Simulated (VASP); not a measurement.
# BN, infrared activities and static dielectric tensor: which settings are enough?

BN, F-43m (no. 216), 2 atoms in the cell. PBEsol, infrared activities and static dielectric tensor; PAW potentials N, B (PBE set). VASP 6.6.1.

Wanted: optical frequencies within 3 cm⁻¹; ion-clamped dielectric constant, mean within 1 %; static dielectric constant, mean within 3 %; Born charges within 0.03 e.

Geometry: relaxed with this functional.

POSCAR:
```
BN
1.0
    0.0000000000      1.8034609035      1.8034609035
    1.8034609035      0.0000000000      1.8034609035
    1.8034609035      1.8034609035      0.0000000000
N B
1 1
Direct
    0.2500000000      0.2500000000      0.2500000000
    0.0000000000      0.0000000000      0.0000000000
```

The series start from k mesh: 12x12x12; Plane-wave cutoff (eV): 520; SCF threshold (eV): 1e-8; Precision mode: Accurate; Projectors in real space: False. Each series keeps the choices made before it, and each single choice may use up half of a tolerance.

## k mesh

| k mesh | Optical frequencies, largest deviation (cm⁻¹) | Ion-clamped dielectric constant, mean | Static dielectric constant, mean | Born charges, largest deviation (e) | SCF iterations | Time (s) |
|---|---|---|---|---|---|---|
| 6x6x6 | 0.2 | 4.739 | 7.03 | 0.015 | 104 | 13 |
| 8x8x8 | 0.1 | 4.648 | 6.908 | 0.002 | 110 | 19 |
| 10x10x10 | 0.1 | 4.634 | 6.89 | 0.000 | 111 | 27 |
| 12x12x12 | 0.0 | 4.631 | 6.888 | 0.000 | 110 | 44 |
| 14x14x14 (reference) | 0.0 | 4.631 | 6.887 | 0.000 | 110 | 58 |

Chosen: 8x8x8, the loosest value from which every tighter one stays within half of the tolerance.

## Plane-wave cutoff (eV)

| Plane-wave cutoff (eV) | Optical frequencies, largest deviation (cm⁻¹) | Ion-clamped dielectric constant, mean | Static dielectric constant, mean | Born charges, largest deviation (e) | SCF iterations | Time (s) |
|---|---|---|---|---|---|---|
| 320 | 12.7 | 4.665 | 6.833 | 0.017 | 110 | 9.1 |
| 400 | 2.6 | 4.651 | 6.888 | 0.005 | 102 | 15 |
| 460 | 1.5 | 4.647 | 6.899 | 0.001 | 102 | 15 |
| 520 | 0.3 | 4.648 | 6.908 | 0.000 | 110 | 19 |
| 600 | 0.6 | 4.648 | 6.907 | 0.000 | 104 | 19 |
| 720 (reference) | 0.0 | 4.648 | 6.909 | 0.000 | 110 | 24 |

Chosen: 460.

## SCF threshold (eV)

| SCF threshold (eV) | Optical frequencies, largest deviation (cm⁻¹) | Ion-clamped dielectric constant, mean | Static dielectric constant, mean | Born charges, largest deviation (e) | SCF iterations | Time (s) |
|---|---|---|---|---|---|---|
| 1e-6 | 0.0 | 4.647 | 6.899 | 0.000 | 88 | 14 |
| 1e-7 | 0.0 | 4.647 | 6.899 | 0.000 | 96 | 15 |
| 1e-8 (reference) | 0.0 | 4.647 | 6.899 | 0.000 | 102 | 15 |

Chosen: 1e-6.

## Precision mode

| Precision mode | Optical frequencies, largest deviation (cm⁻¹) | Ion-clamped dielectric constant, mean | Static dielectric constant, mean | Born charges, largest deviation (e) | SCF iterations | Time (s) |
|---|---|---|---|---|---|---|
| Accurate | 0.0 | 4.647 | 6.899 | 0.000 | 88 | 14 |
| Normal | 0.1 | 4.647 | 6.9 | 0.000 | 95 | 7.9 |
| Single | 0.2 | 4.647 | 6.901 | 0.000 | 95 | 12 |

Chosen: Normal, the fastest of those that stay within half of the tolerance.

## Projectors in real space

| Projectors in real space | Optical frequencies, largest deviation (cm⁻¹) | Ion-clamped dielectric constant, mean | Static dielectric constant, mean | Born charges, largest deviation (e) | SCF iterations | Time (s) |
|---|---|---|---|---|---|---|
| False | 0.0 | 4.647 | 6.9 | 0.000 | 95 | 7.9 |
| Auto | 3.8 | 4.647 | 6.915 | 0.000 | 95 | 11 |

Chosen: False; no other choice that stays within half of the tolerance saves 30 % of the time.

## All choices together

| Input | Optical frequencies, largest deviation (cm⁻¹) | Ion-clamped dielectric constant, mean | Static dielectric constant, mean | Born charges, largest deviation (e) | Time (s) |
|---|---|---|---|---|---|
| program defaults, k mesh 8x8x8 (naive) | 5.1 | 4.634 | 6.884 | 0.012 | 4.0 |
| chosen settings | 1.3 | 4.647 | 6.9 | 0.001 | 7.9 |
| reference settings throughout | 0.0 | 4.632 | 6.888 | 0.000 | 68 |

The tolerance is met.

Values of the reference run: Optical frequencies: 1048, 1048, 1048 cm⁻¹.

## The input

INCAR:
```
PREC = Normal
ENCUT = 460
EDIFF = 1E-6
ISMEAR = 0
SIGMA = 0.02
LREAL = F
LASPH = T
ALGO = Normal
NELM = 120
LWAVE = F
LCHARG = F
GGA = PS
IBRION = 8
NSW = 1
LEPSILON = T
KPAR = 2
```

KPOINTS:
```
Automatic mesh
0
Gamma
  8 8 8
  0 0 0
```

Commands:
```
cat potpaw_PBE.64/N/POTCAR potpaw_PBE.64/B/POTCAR > POTCAR
mpirun -np 2 vasp_std > vasp.out
```

Limits: the cell was relaxed beforehand at a higher cutoff and on a dense mesh; whether these settings would do for relaxing it wasn't tried.

The chosen input took VASP 6.6.1 7.9 s on 2 cores (Intel Xeon 6975P-C (Granite Rapids)), a shared host.

## An input that fails: local fields at Hartree level alone give no Born charges

It runs to its end, but its output holds no ionic response, so neither infrared activities nor a static dielectric tensor.

Changes against the starting input:
```
+ LRPA = True
```
